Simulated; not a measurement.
# BiBr₃ (BiF3-type structure)

Computed with an electronic-structure code (plane waves, PAW, 420 eV cutoff): PBE, scalar-relativistic, no spin polarisation, Γ-centred 8×8×8 mesh, 0.05 eV Gaussian smearing; PAW files: the program's generated set soft_2.

```
CELL_PARAMETERS angstrom
0.00000 3.75646 3.75646
3.75646 0.00000 3.75646
3.75646 3.75646 0.00000
ATOMIC_POSITIONS crystal
Bi 0.00000 0.00000 0.00000
Br 0.50000 0.50000 0.50000
Br 0.25000 0.25000 0.25000
Br 0.75000 0.75000 0.75000
```

The start was a prototype's sites filled with these elements. The Crystallography Open Database lists the compound in space groups C2/m, P21/c, so this is a trial structure.

Cell and atoms are those of this level's equilibrium.

Elastic constants come from the stress of slightly strained cells with relaxed atoms, in GPa, Voigt order xx, yy, zz, yz, xz, xy in the Cartesian frame of the vectors above.

Problem. Give the elastic tensor.

Solution. 
```
42.0 48.4 48.4  0.0  0.0  0.0
48.4 42.0 48.4  0.0  0.0  0.0
48.4 48.4 42.0  0.0  0.0  0.0
 0.0  0.0  0.0  5.3  0.0  0.0
 0.0  0.0  0.0  0.0  5.3  0.0
 0.0  0.0  0.0  0.0  0.0  5.3
```

Problem. Is the crystal mechanically stable, and what are its polycrystalline moduli?

Solution. Unstable: the tensor has an eigenvalue of -6.4 GPa, so some strain lowers the energy and averaged moduli mean nothing. This holds for the static lattice at 0 K; thermal motion can hold such a phase at higher temperature.

Cost: 56 s on 2 threads of Arm Neoverse V1, with other jobs on the host, peak memory 0.51 GiB.

Spin–orbit coupling, which matters for such heavy elements, is left out. For this crystal the k-mesh misses a band edge: under PBE at the relaxed cell a band path gives a gap of 0.25 eV where the mesh alone gives 0.40 eV, so gaps on the mesh are upper bounds.
